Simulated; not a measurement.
Relaxing silver (omega (AlB2-type))

Theory: DFT, r2SCAN, plane waves (500 eV) with PAW, scalar-relativistic. The PAW files were generated under PBE, with cores re-solved for the functional.

k-point mesh 8×8×11, Fermi-Dirac smearing 0.1 eV, no spin polarisation. Cell and atoms relax.

Starting structure:

```
Ag
1.0
     4.58504    0.00000    0.00000
    -2.29252    3.97076    0.00000
     0.00000    0.00000    2.81063
Ag
3
Direct
  0.00000 0.00000 0.00000
  0.33333 0.66667 0.50000
  0.66667 0.33333 0.50000
```

Q: The pressure at the start is 3.9 GPa. By how much does the volume change?

A: From 17.06 to 17.66 Å³ per atom, 3.5 %. The final cell has a = 4.676 Å, c = 2.798 Å (c/a = 0.598).

Q: How much energy does the relaxation gain?

A: 10.4 meV per atom.

Path of the relaxation (the plane waves are chosen anew near the end, which can shift the energy a little):

| step | E − E(final) (meV/atom) | V (Å³/atom) | P (GPa) | max force (eV/Å) |
| --- | --- | --- | --- | --- |
| 0 | 10.45 | 17.057 | 3.92 | 0.000 |
| 1 | 4.28 | 18.128 | -2.39 | 0.000 |
| 2 | 0.53 | 17.720 | -0.32 | 0.000 |
| 3 | 0.42 | 17.660 | 0.00 | 0.000 |
| 4 | 0.00 | 17.660 | 0.02 | 0.000 |

Cost: the r2SCAN relaxation behind this (3 atoms in its input) needed 68 s on one thread of Intel Xeon Platinum 8259CL (Skylake/Cascade Lake). Command: `dft run input.yaml --threads 1 --pin off --max-ram 3584MiB --backend cpu --events-out ev --progress --plain --runs-dir out`. The host was shared, so the time is rough. The program was a development build.
